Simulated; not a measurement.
# 5 guesses for NdBeF2 and where they end

Level of theory: DFT PBE, scalar-relativistic, plane waves, PAW, and for the lanthanide a 4f-in-core norm-conserving potential. All cells share a 660 eV cutoff and Γ-centred k meshes spaced at most about 0.3 Å⁻¹ (about 0.25 or finer for metals, 2π included). No spin polarisation in the final relaxations.

Each guess was relaxed in cell and atoms at zero pressure, within the symmetry of its start. All energies are static (0 K, no zero-point motion). Coordination counts F atoms around Be and Nd (those within 1.25 times the shortest such distance or 1.15 times the sum of covalent radii, 1.27 where that leaves under three; a plus sign parts nearer from farther groups; the shortest distance is added where it exceeds 1.18 times the sum of covalent radii).

```tsv
guess	made from	start group	V start (Å³/atom)	end group	V end (Å³/atom)	coordination at the end	gap on mesh (eV)	E over the lowest end (meV/atom)
1	random cell	P6/mmm	23.3	P6/mmm	22.9	Nd 2, Be 2	0	80
2	FeCuS2 type	P-4m2	14.9	P4/mmm	23.8	Nd 4, Be 8 from 3.2 Å	0	183
3	YTmTe2 type	P4/mmm	14.5	P4/mmm	17.8	Nd 2+4, Be 2+4 from 2.3 Å	0	456
4	random cell	P-6m2	16.7	?	?	?	?	?
5	random cell	P6/mmm	16.3	P6/mmm	23.4	Nd 6, Be 12 from 3.9 Å	0	0
```

Guess 4 as it starts:

```cif
data_structure
_symmetry_space_group_name_H-M 'P-6m2'
_symmetry_Int_Tables_number 187
_cell_length_a 4.3247
_cell_length_b 4.3247
_cell_length_c 4.1243
_cell_angle_alpha 90.000
_cell_angle_beta 90.000
_cell_angle_gamma 120.000
_cell_volume 66.80
loop_
_atom_site_label
_atom_site_type_symbol
_atom_site_symmetry_multiplicity
_atom_site_Wyckoff_symbol
_atom_site_fract_x
_atom_site_fract_y
_atom_site_fract_z
_atom_site_occupancy
Nd1 Nd 1 a 0.00000 0.00000 0.00000 1
Be1 Be 1 c 0.33333 0.66667 0.00000 1
F1 F 2 h 0.33333 0.66667 0.31386 1
```

**Question.** Predict the end of this guess and its energy over the lowest end.

**Answer.** It ends in space group P-6m2 (No. 187), with a = 4.541 Å, c = 7.197 Å, 32.1 Å³/atom and no gap. It lies 0.67 eV/atom over the lowest end, above guess 3 and so the highest of the set. Counting F atoms around Be and Nd, this end has Nd 6, Be 2 and the lowest (guess 5) has Nd 6, Be 12 from 3.9 Å.

```cif
data_structure
_symmetry_space_group_name_H-M 'P-6m2'
_symmetry_Int_Tables_number 187
_cell_length_a 4.5414
_cell_length_b 4.5414
_cell_length_c 7.1969
_cell_angle_alpha 90.000
_cell_angle_beta 90.000
_cell_angle_gamma 120.000
_cell_volume 128.55
loop_
_atom_site_label
_atom_site_type_symbol
_atom_site_symmetry_multiplicity
_atom_site_Wyckoff_symbol
_atom_site_fract_x
_atom_site_fract_y
_atom_site_fract_z
_atom_site_occupancy
Nd1 Nd 1 a 0.00000 0.00000 0.00000 1
Be1 Be 1 c 0.33333 0.66667 0.00000 1
F1 F 2 h 0.33333 0.66667 0.21315 1
```

Formation energies are uncorrected and refer to the elements' standard structures at the same level (F₂ as a molecule).

**Question.** Is the lowest end bound against the elements?

**Answer.** Yes: its formation energy is −1.87 eV/atom. A negative formation energy is needed for stability but isn't enough: competing phases decide.

Weakly bound directions are ill-defined at this level, which has no dispersion term (P-6m2), and this can change margins and order among such cells. In P6/mmm at 23.4 Å³/atom, P6/mmm at 22.9 Å³/atom, P4/mmm at 23.8 Å³/atom, P4/mmm at 17.8 Å³/atom, P-6m2 an odd number of valence electrons (the lanthanide is held trivalent, its 4f shell in the core) allows no gap without spin; another valence of the lanthanide, a larger cell or a magnetic state could open one. A magnetic state wasn't ruled out in cells without spin, among them P6/mmm at 22.9 Å³/atom, P-6m2. Cells relaxed within their symmetry can be saddle points. A lower structure may well exist outside this small set. Some types were kept out of the candidates beforehand, so the set may lack a known form.

The lanthanide is trivalent by construction, without f bands, f moments or other valences. The reference runs of the other elements, and any phases without the lanthanide, used 420 eV, which shifts energies against them by under 10 meV/atom. The lanthanide's reference is the lowest of its hcp, dhcp and fcc cells.

Cost: 5 of the runs behind this (PBE cell relaxation; inputs of 4 atoms) took 1.9 to 9.7 min of wall time each (median 3.2 min), on one thread of Intel Xeon at 2.5 GHz (Skylake/Cascade Lake). Launch command: `dft run input.yaml --threads 1 --pin off --max-ram 2560MiB --backend cpu --events-out ev --progress --plain --runs-dir out`. The hosts were shared with other jobs. The program was a development build.
